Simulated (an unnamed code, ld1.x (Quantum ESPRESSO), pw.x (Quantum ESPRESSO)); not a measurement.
# Equation-of-state test of one RRKJ potential (Be)

ld1.x (Quantum ESPRESSO) 7.5 input, shortened:

```
&input
   title='Be', zed=4., rel=1, dft='PBE', iswitch=3,
   config='[He] 2s2 2p0 3d-2'
 /
 &inputp
   pseudotype=2, tm=.false., rho0=0.01, lloc=0,
   nlcc=.true., rcore=1.35
 /
3
2P  2  1   0.00   0.00  4.20  4.20  0.0
3D  3  2  -2.00   0.05  4.50  4.50  0.0
2S  1  0   2.00   0.00  1.50  1.50  0.0
 &test
   configts(1)='2s2 2p0'
 /
```

Atomic tests: cutoffs needed: 10 Ry and 30 Ry (the cutoffs (Ry, on a coarse ladder) from which the occupation-weighted sum of valence levels, in a spherical-Bessel basis at the reference potential, stays within 10 and 1 mRy of its value at 400 Ry); ghost test: no extra level below or beside the all-electron valence levels (p, d, s, f tested) (spherical-Bessel basis up to 400 Ry, 20 bohr box); largest excitation error: -246 meV (all-electron minus pseudo) for 2s0 2p1, out of 5 test configurations.

Crystal test: fcc Be in pw.x 7.5, no spin, 18³ k-points, Fermi–Dirac smearing 0.01 Ry, cutoffs 50/200 Ry. The reference is all-electron LAPW (unnamed code) with the same functional, mesh and smearing; V0 and B0 come from Birch–Murnaghan fits to the pressures at five volumes. Errors are pseudo minus all-electron; Δ is the rms difference of the E(V) curves that follow from these fits, minima aligned, over ±6 % about the mean V0. Mesh and smearing are coarse, so the numbers serve the comparison and aren't converged zero-temperature values; the lattice is a test structure that the element need not adopt.

```tsv
V (Å³/atom)	P all-electron (GPa)	P pseudo (GPa)
7.518	6.22	-83.76
7.716	2.75	-82.00
7.914	-0.36	-80.18
8.112	-3.15	-78.32
8.310	-5.65	-76.43
```

All-electron: a0 = 3.160 Å (V0 = 7.89 Å³/atom), B0 = 119.0 GPa.

Pseudopotential: mean pressure error (GPa): -80.10. The pressure does not cross zero within the volumes sampled, so no fit is given. The largest radius (4.50 bohr) exceeds half the bond length (2.11 bohr), so the spheres overlap, which is one possible source of error among others. This is a poor potential for the solid. The pseudo pressure rises with volume over the whole range, a mechanical instability.

At the middle volume, how do free energy and pressure move when the wave cutoff is lowered (ecutrho kept at four times it)?

| cutoff (Ry) | shift of F (meV/atom) | shift of P (GPa) |
| --- | --- | --- |
| 22 | +10.2 | -0.07 |
| 30 | +3.7 | -0.22 |
| 40 | +0.3 | -0.05 |

The run at the middle volume (195 k-points, 5 iterations) took about 3.1 s on one core of a shared host (Neoverse-V1, 32 threads, 247 GiB, load 10).
